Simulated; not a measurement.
Computed with DFT PBE, scalar-relativistic, plane waves, PAW. Settings: cutoff 420 eV, Γ-centred meshes spaced at most about 0.3 Å⁻¹, and about 0.25 Å⁻¹ or finer for metals (2π included), Gaussian smearing. No spin polarisation.

All energies are static (0 K, no zero-point motion).

**Question.** Which of these relaxed structures of TiMoSe4 is the lowest in energy?
A.

Space group P-6m2 (No. 187). a = 3.402 Å, b = 3.402 Å, c = 14.370 Å, α = 90.00°, β = 90.00°, γ = 120.00°
```tsv
atom	site	symmetry	x	y	z
Ti	1f	-6m2	0.6667	0.3333	0.5000
Mo	1e	-6m2	0.6667	0.3333	0.0000
Se	2h	3m.	0.3333	0.6667	0.6143
Se	2g	3m.	0.0000	0.0000	0.8858
```

B.

Space group P-3m1 (No. 164). a = 3.424 Å, b = 3.424 Å, c = 13.711 Å, α = 90.00°, β = 90.00°, γ = 120.00°
```tsv
atom	site	symmetry	x	y	z
Ti	1a	-3m.	0.0000	0.0000	0.0000
Mo	1b	-3m.	0.0000	0.0000	0.5000
Se	2d	3m.	0.6667	0.3333	0.8833
Se	2d	3m.	0.6667	0.3333	0.3798
```

**Answer.** A. The other, B, lies 63 meV/atom higher. Counting Se atoms around Mo and Ti (those within 1.25 times the shortest such distance or 1.15 times the sum of covalent radii): A has Ti 6, Mo 6; B has Ti 6, Mo 6. Both come from invented guesses. The lowest form computed isn't among them: it has space group P3m1 (No. 156), 24.4 Å³/atom and lies 54 meV/atom below the best shown.

Weakly bound directions are ill-defined at this level, which has no dispersion term (P-6m2, P-3m1), and this can change margins and order among such cells. Cells relaxed within their symmetry can be saddle points. Some candidate types were left out of the draw beforehand, so a known form may be missing.
